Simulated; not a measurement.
Theory: DFT PBE, scalar-relativistic, plane waves, PAW. All cells share a 420 eV cutoff and Γ-centred k meshes spaced at most about 0.3 Å⁻¹ (about 0.25 or finer for metals, 2π included). No spin polarisation in the final relaxations.

All energies are static (0 K, no zero-point motion).

Two relaxed structures of SnTeSe:

A.

```xyz
6
Lattice="5.5460 0.0000 0.0000 -2.7730 4.8030 0.0000 0.0000 0.0000 6.0154" Properties=species:S:1:pos:R:3 pbc="T T T"
Sn    2.7730    1.6010    1.5038
Sn    0.0000    3.2020    4.5115
Te    0.0000    0.0000    3.0077
Te    0.0000    0.0000    0.0000
Se    0.0000    3.2020    1.5038
Se    2.7730    1.6010    4.5115
```

B.

```xyz
6
Lattice="4.2773 0.0000 0.0000 0.0000 4.2773 0.0000 0.0000 0.0000 10.0942" Properties=species:S:1:pos:R:3 pbc="T T T"
Sn    0.0000    2.1387    3.6097
Sn    2.1387    0.0000    6.4845
Te    0.0000    0.0000    0.0000
Te    2.1387    2.1387    0.0000
Se    0.0000    2.1387    6.3612
Se    2.1387    0.0000    3.7330
```

Problem. Which would you expect to be lower, and how large is the difference?

Solution. B is lower, by 267 meV/atom. A has space group P6_3/mmc (No. 194), 26.7 Å³/atom and no gap on its mesh; B has space group P4/nmm (No. 129), 30.8 Å³/atom and no gap. Counting Se or Te atoms around Sn (for each partner element, those within 1.25 times its shortest distance or 1.15 times the sum of covalent radii, where it is the nearest in units of that sum or under 1.3), A has Sn 11 and B has Sn 5. A holds Te–Te chains (shortest 3.01 Å); B holds Te–Te nets (shortest 3.02 Å). Both come from invented guesses.

No dispersion correction is applied, so the spacing and binding between layers, chains or molecules are poorly described (P4/nmm), and this can change margins and order among such cells. Spin–orbit coupling, which can matter for Te, is left out. Cells relaxed within their symmetry can be saddle points.

Time and hardware: of two of the runs behind this (PBE cell relaxation; inputs of 6 atoms), the shorter needed 7.1 min of wall time and the longer 8 min, on one thread of Intel Xeon at 2.5 GHz (Skylake/Cascade Lake). Launch command: `dft run input.yaml --threads 1 --pin off --max-ram 2560MiB --backend cpu --events-out ev --progress --plain --runs-dir out`. The hosts were shared with other jobs. The program was a development build.
